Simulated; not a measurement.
The cell below belongs to a search over invented structures; it isn't taken from experiment.

Input and command of a plane-wave DFT calculation:

```yaml
crystal:
  lattice:
    - [8.3, 0.0, 0.0]
    - [-4.15, 7.18801085, 0.0]
    - [0.0, 0.0, 5.81]
  atoms:
    - { symbol: Ge, position: [0.33333333, 0.66666667, 0.0] }
    - { symbol: Ge, position: [0.33333333, 0.66666667, 0.5] }
    - { symbol: Ge, position: [0.764, 0.764, 0.25] }
    - { symbol: Ge, position: [0.236, 0.0, 0.25] }
    - { symbol: Ge, position: [0.0, 0.236, 0.25] }
    - { symbol: Ge, position: [0.764, 0.0, 0.75] }
    - { symbol: Ge, position: [0.0, 0.764, 0.75] }
    - { symbol: Ge, position: [0.236, 0.236, 0.75] }
    - { symbol: Ge, position: [0.66666667, 0.33333333, 0.5] }
    - { symbol: Ge, position: [0.66666667, 0.33333333, 0.0] }
    - { symbol: Cl, position: [0.0, 0.599, 0.25] }
    - { symbol: Cl, position: [0.401, 0.401, 0.25] }
    - { symbol: Cl, position: [0.599, 0.0, 0.25] }
    - { symbol: Cl, position: [0.599, 0.599, 0.75] }
    - { symbol: Cl, position: [0.0, 0.401, 0.75] }
    - { symbol: Cl, position: [0.401, 0.0, 0.75] }
basis:
  ecutwfc: 420
kpoints:
  mp_grid: { grid: [3, 3, 3] }
hamiltonian:
  xc: pbe
scf:
  occupations: { method: gaussian, width: 0.2 }
  lower_state_search: "off"
output:
  forces: true
  stress: true
  eigenvalues: true
relax:
  adjacent_minimum: "off"
  f_tol: 0.08
  max_steps: 16
  cell: { stress_tol: 0.8 }
```

```bash
dft run input.yaml --threads 1 --pin off --max-ram 2560MiB --backend cpu --events-out ev --progress --plain --runs-dir out
```

Processor: Arm Neoverse V2, 1 thread, on a host shared with other jobs.

Q: How long does it run, and how much memory does it take?

A: About 120 s, peak memory 0.69 GiB. It solves 110 bands at 6 k points (after reduction by symmetry) with about 7273 plane waves (on the last cell), in 54 SCF iterations over 7 ionic steps.
